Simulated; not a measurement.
Method: DFT PBE, scalar-relativistic, plane waves, PAW. Settings: cutoff 420 eV, Γ-centred meshes spaced at most about 0.3 Å⁻¹, and about 0.25 Å⁻¹ or finer for metals (2π included), Gaussian smearing. No spin polarisation.

All energies are static (0 K, no zero-point motion).

Compare these two cells of Zr2Al3N, each relaxed at this level.

A.

```xyz
6
Lattice="5.2744 0.0000 0.0000 -2.6372 4.5678 0.0000 0.0000 0.0000 6.7902" Properties=species:S:1:pos:R:3 pbc="T T T"
Zr    0.0000    0.0000    5.3000
Zr    0.0000    0.0000    1.4902
Al    2.6372    0.0000    0.0000
Al   -1.3186    2.2839    0.0000
Al    1.3186    2.2839    0.0000
N     0.0000    0.0000    3.3951
```

B.

```xyz
6
Lattice="2.6702 1.5417 3.8831 -2.6702 1.5417 3.8831 0.0000 -3.0833 3.8831" Properties=species:S:1:pos:R:3 pbc="T T T"
Zr    0.0000    0.0000    7.2303
Zr    0.0000    0.0000    4.4190
Al   -1.3351    0.7708    1.9416
Al    1.3351    0.7708    1.9416
Al    0.0000   -1.5417    1.9416
N     0.0000    0.0000    0.0000
```

Problem. Which is lower in energy, and by how much?

Solution. B is lower, by 78 meV/atom. A has space group P6/mmm (No. 191), 27.3 Å³/atom and no gap on its mesh; B has space group R-3m (No. 166), 16.0 Å³/atom and no gap. Counting Al or Zr atoms around N (for each partner element, those within 1.25 times its shortest distance or 1.15 times the sum of covalent radii, where it is the nearest in units of that sum or under 1.3; the shortest distance is added where it is long for a bond), A has N 2 and B has N 12 from 2.5 Å. The denser one is the lower, and pressure would at first widen the difference. In A, Zr has 1 N at 1.90 Å, 1 Zr at 2.98 Å, 6 Al at 3.03 Å and 1 Zr at 3.81 Å; Al has 4 Al at 2.64 Å and 4 Zr at 3.03 Å; N is surrounded by 2 Zr at 1.90 Å. In B, around Zr lie 1 Zr at 2.81 Å, 9 Al at 2.92–3.02 Å, 3 N at 3.13 Å and 3 Zr at 3.26 Å; Al has 2 N at 2.48 Å, 4 Al at 2.67 Å and 6 Zr at 2.92–3.02 Å; N has 6 Al at 2.48 Å and 6 Zr at 3.13 Å. Both come from invented guesses. The lowest form computed isn't among them: it has space group Cmmm (No. 65), 17.3 Å³/atom and lies 119 meV/atom below the best shown.

Cells relaxed within their symmetry can be saddle points. Some candidate types were left out of the draw beforehand, so a known form may be missing.
